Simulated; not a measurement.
A relaxed cell of SiBr5 is given with its symmetry left out. The cell was found from a proposed guess, not taken from experiment.

Computed with an electronic-structure code, DFT PBE, scalar-relativistic, plane waves, PAW. Cutoff 420 eV, Γ-centred mesh, Gaussian smearing, no spin polarisation.

```yaml
crystal:
  lattice:
    - [6.46698, 0.00000, 0.00000]
    - [0.00000, 6.46698, 0.00000]
    - [0.00000, 0.00000, 6.46698]
  atoms:
    - { symbol: Si, position: [0.00000, 0.00000, 0.00000] }
    - { symbol: Br, position: [0.80153, 0.80153, 0.19847] }
    - { symbol: Br, position: [0.80153, 0.19847, 0.80153] }
    - { symbol: Br, position: [0.19847, 0.80153, 0.80153] }
    - { symbol: Br, position: [0.19847, 0.19847, 0.19847] }
    - { symbol: Br, position: [0.50000, 0.50000, 0.50000] }
```

Formation energies are uncorrected and refer to the elements' standard structures at the same level. The references include crystalline Br.

(1) What space group does it have?

(2) What is its formation energy per atom?

(3) Is it a metal?

Answers

(1) P-43m (No. 215). Conventional cell: a = 6.467 Å. Si is surrounded by 4 Br at 2.22 Å; Br on a site of symmetry 3m is surrounded by 1 Si at 2.22 Å and 1 Br at 3.38 Å; Br on a site of symmetry -43m has 4 Br at 3.38 Å (long against covalent radii, as for large ions).

(2) −0.47 eV/atom.

(3) Yes, bands cross the Fermi level on the 6×6×6 mesh.

The last run used a 6×6×6 mesh for its 6-atom cell and Gaussian smearing of 0.10 eV. No dispersion correction is applied, so the spacing and binding between layers, chains or molecules are poorly described. An odd number of electrons in the primitive cell allows no gap without spin; a larger cell or a magnetic state could open one. The cell is a metal run without spin; a magnetic state may lie lower. The reference form of Br is held partly by dispersion forces, which this level lacks. A structure relaxed within its symmetry needn't be a true minimum. Another cell of the same search, in P-3m1, lies 200 meV/atom lower, so this cell isn't the stable form at this level.

Cost: 4 of the runs behind this (PBE cell relaxation; inputs of 6 to 12 atoms) took 28 s to 4.2 min of wall time each, on one thread of Intel Xeon at 2.5 GHz (Skylake/Cascade Lake). Launch command: `dft run input.yaml --threads 1 --pin off --max-ram 2560MiB --backend cpu --events-out ev --progress --plain --runs-dir out`. The hosts were shared, and the program was a development build.
